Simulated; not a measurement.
All numbers below come from DFT PBE, scalar-relativistic, plane waves, PAW. All cells share a 420 eV cutoff and Γ-centred k meshes spaced at most about 0.3 Å⁻¹ (2π included). No spin polarisation in the final relaxations.

Temperature and zero-point effects are left out.

Two relaxed structures of Al2InN3:

A.

```
Al In N
1.0
     5.66527    0.00000    0.00000
    -2.83264    4.90627    0.00000
     0.00000    0.00000    5.30855
Al In N
4 2 6
Direct
  0.00000 0.00000 0.99596
  0.67493 0.67493 0.50054
  0.32507 0.00000 0.50054
  0.00000 0.32507 0.50054
  0.33333 0.66667 0.99881
  0.66667 0.33333 0.99881
  0.33333 0.66667 0.41155
  0.00000 0.00000 0.36347
  0.66667 0.33333 0.41155
  0.69863 0.69863 0.85608
  0.30137 0.00000 0.85608
  0.00000 0.30137 0.85608
```

B.

```
Al In N
1.0
    -1.62816    1.62816    6.93789
     1.62816   -1.62816    6.93789
     1.62816    1.62816   -6.93789
Al In N
2 1 3
Direct
  0.82516 0.82516 0.00000
  0.17484 0.17484 0.00000
  0.50000 0.50000 0.00000
  0.10143 0.60143 0.50000
  0.39857 0.89857 0.50000
  0.75000 0.25000 0.50000
```

Question: Which would you expect to be lower, and how large is the difference?

Answer: A is lower, by 5 meV/atom. A has Al and In ordered on wurtzite sites, space group P31m (No. 157), 12.3 Å³/atom and a gap of 1.85 eV on its mesh; B has Al and In ordered on zinc blende sites, space group I-4m2 (No. 119), 12.3 Å³/atom and a gap of 1.64 eV. Counting N atoms around Al and In (those within 1.25 times the shortest such distance or 1.15 times the sum of covalent radii), A and B both have Al 4, In 4. Both come from invented guesses.

Kohn–Sham gaps at this level usually fall short of measured ones. Cells relaxed within their symmetry can be saddle points.

Timing: of two of the runs behind this (PBE cell relaxation; inputs of 6 to 12 atoms), the shorter took 3.1 min of wall time and the longer 3.6 min, on one thread of Intel Xeon at 2.5 GHz (Skylake/Cascade Lake). Launch command: `dft run input.yaml --threads 1 --pin off --max-ram 2560MiB --backend cpu --events-out ev --progress --plain --runs-dir out`. The hosts were shared, and the program was a development build.
